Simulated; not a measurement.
# BeBr2: settings compared

The input file (plane waves):

```yaml
crystal:
  lattice:
    - [0.0, 0.0, 5.570583]
    - [5.632396, 0.0, 0.0]
    - [2.816198, 5.225819, -2.785292]
  atoms:
    - { symbol: Br, position: [0.11171, 0.09529, 0.22342] }
    - { symbol: Br, position: [0.88829, 0.90471, 0.77658] }
    - { symbol: Br, position: [0.38829, 0.31871, 0.77658] }
    - { symbol: Br, position: [0.61171, 0.68129, 0.22342] }
    - { symbol: Be, position: [0.25, 0.0, 0.0] }
    - { symbol: Be, position: [0.75, 0.0, 0.0] }
  symmetry: { tolerance: 0.0003 }
kpoints:
  mp_grid: { grid: [4, 4, 4], shift: [0, 0, 0] }
magnetization:
  spin_polarized: false
scf:
  occupations: { method: gaussian, width: 0.1108 }
hamiltonian:
  pseudopotentials: { kind: paw }
  xc: pbe
basis:
  ecutwfc: 420
output:
  forces: true
  stress: true
  eigenvalues: true
  write_density: true
  write_potential: true
  elf: true
  volumetric_format: npy
```

The command:

```bash
dft run input.yaml --threads 1 --pin off --max-ram 2560MiB --backend cpu --events-out ev --progress --plain --runs-dir out
```

Origin of the cell: a known structure type with other elements, at an estimated volume, so it need not be a known compound.

Output of this run (shortened):

```
SCF iter   1: F=—  HF=-11324.362066 eV  Δρ=7.07e-4  dr2=5.21e-4
SCF iter   2: F=—  HF=-11324.363539 eV  Δρ=4.14e-4  dr2=3.28e-4
SCF iter   3: F=—  HF=-11324.363556 eV  Δρ=2.67e-4  dr2=8.56e-5
SCF iter   4: F=—  HF=-11324.363707 eV  Δρ=4.95e-5  dr2=7.12e-6
SCF iter   5: F=—  HF=-11324.363707 eV  Δρ=2.39e-5  dr2=1.83e-6
SCF iter   6: F=—  HF=-11324.363707 eV  Δρ=6.00e-6  dr2=1.32e-7
SCF iter   7: F=-11324.363707 eV  HF=-11324.363707 eV  Δρ=1.95e-6  dr2=1.52e-8
SCF 1 converged in 7 iterations: F = -11324.363707 eV  dr2 = 1.52e-8
SCF converged after 7 iterations
Free energy (F): -11324.363707 eV
Harris-Foulkes:  -11324.363707 eV  (|F-HF|=1.18e-8)
Internal energy: -11324.363707 eV  (E = F + TS)
E sigma→0 (E₀):  -11324.363707 eV
Fermi energy:    3.724548 eV
--- Per-component energies (eV) ---
  E_band       = -121.888488
  E_kinetic    = 574.205724
  E_local      = -1079.178668  (includes V_loc(G=0)·N_el)
  E_nonlocal   = 291.545885
  E_hartree    = 297.859433
  E_xc         = -1096.855242
  E_vxc        = -454.855138  (∫ρ·V_xc dr)
  E_paw        = -9105.794038  (= ΣΔE_a)
  E_vpaw       = -49.325570  (= ΣTr[D̂ρ^β])
  E_aug_tail   = -0.000002  (compensation charges beyond the density's cutoff)
  E_ewald      = -1206.146799
  E_smearing   = -0.000000  (= −TS)
  Σ components = -11324.363707   (vs F -11324.363707, Δ=0.00e0)
--- Forces (eV/Å), atoms counted from 1 ---
  atom   1  Br     0.376809     0.373905    -0.000000
  atom   2  Br    -0.376809    -0.373905     0.000000
  atom   3  Br     0.376809    -0.373905     0.000000
  atom   4  Br    -0.376809     0.373905    -0.000000
  atom   5  Be     0.000000     0.000000     0.000000
  atom   6  Be     0.000000    -0.000000     0.000000
  max |Σ_I F_I| component: 1.11e-16 eV/Å
--- Stress (GPa, compression-positive) ---
        2.694908       0.000000       0.000000
        0.000000       2.689808      -0.000000
        0.000000      -0.000000       2.199162
  P = ⅓ Tr σ = 2.5280 GPa (25.280 kbar)
```

The same input was run again with these changes:

1. `crystal.symmetry` { tolerance: 0.0003 } → { detect: false }; `scf.convergence.dr2_threshold` default → 1.0e-08
2. `accuracy` default → low; `scf.eigensolver.kind` default → davidson
3. `scf.occupations.width` 0.1108 → 0.15
4. `kpoints.mp_grid.grid` [4, 4, 4] → [4, 3, 5]; `scf.max_iter` default → 75

| run | end | SCF iterations | P (GPa) | max force component (eV/Å) | moment (μB) | ΔE(σ→0) (meV/atom) |
| --- | --- | --- | --- | --- | --- | --- |
| base | converged | 7 | 2.53 | 0.377 | – | 0 |
| 1 | converged | 7 | 2.53 | 0.377 | – | 0.00 |
| 2 | converged | 6 | 2.53 | 0.377 | – | 0.00 |
| 3 | converged | 6 | 2.53 | 0.377 | – | 0.00 |
| 4 | converged | 7 | 2.53 | 0.377 | – | 0.01 |

Energies are compared only where functional, datasets, charge and starting cell are the same.

Run 4: the k mesh keeps only part of the crystal's symmetry.

Time of the base run: 1.8 s on 1 thread of AMD EPYC 9R45 96-Core Processor (Zen 5), with other jobs on the host, peak memory 0.44 GiB, from the program's own first density.
